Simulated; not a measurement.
The calculation used DFT PBE, scalar-relativistic, plane waves, PAW. All cells share a 420 eV cutoff and Γ-centred k meshes spaced at most about 0.3 Å⁻¹ (about 0.25 or finer for metals, 2π included). No spin polarisation.

These are static total energies at zero pressure.

**Question.** Order these relaxed structures of In₃PN₂ by energy, lowest first, with the energy over the lowest of them.
A.

```
CELL_PARAMETERS angstrom
5.66850 0.00000 0.00000
0.00000 3.69332 0.00000
-1.12441 0.00000 5.82616
ATOMIC_POSITIONS crystal
In 0.38582 0.50000 0.87931
In 0.08870 0.00000 0.22446
In 0.84231 0.00000 0.59261
P 0.41694 0.50000 0.33487
N 0.60810 0.50000 0.60082
N 0.15813 0.00000 0.86793
```

B.

```
CELL_PARAMETERS angstrom
-1.88261 5.68661 2.66513
1.88261 -5.68661 2.66513
1.88261 5.68661 -2.66513
ATOMIC_POSITIONS crystal
In 0.96706 0.15249 0.81457
In 0.33792 0.15249 0.18543
In 0.56767 0.06767 0.50000
P 0.88115 0.88115 0.00000
N 0.20414 0.87587 0.32827
N 0.54760 0.87587 0.67173
```

C.

```
CELL_PARAMETERS angstrom
-1.82978 2.39980 5.67280
1.82978 -2.39980 5.67280
1.82978 2.39980 -5.67280
ATOMIC_POSITIONS crystal
In 0.80362 0.80362 0.00000
In 0.19638 0.19638 0.00000
In 0.50000 0.00000 0.50000
P 0.00000 0.50000 0.50000
N 0.30977 0.80977 0.50000
N 0.69023 0.19023 0.50000
```

**Answer.** B (0 meV/atom), A (159 meV/atom), C (210 meV/atom). Forms: B Imm2; A Pm; C Immm. Counting N or P atoms around In (for each partner element, those within 1.25 times its shortest distance or 1.15 times the sum of covalent radii, where it is the nearest in units of that sum or under 1.3; a plus sign parts groups by distance over the sum of covalent radii; a slash parts the counts of unlike sites): B has In 4; A has In 3/3+2/4+1; C has In 2+4/6. All come from invented guesses. Even the lowest of the cells shown lies +0.09 eV/atom against the elements.

Cells relaxed within their symmetry can be saddle points. Some candidate types were left out of the draw beforehand, so a known form may be missing.
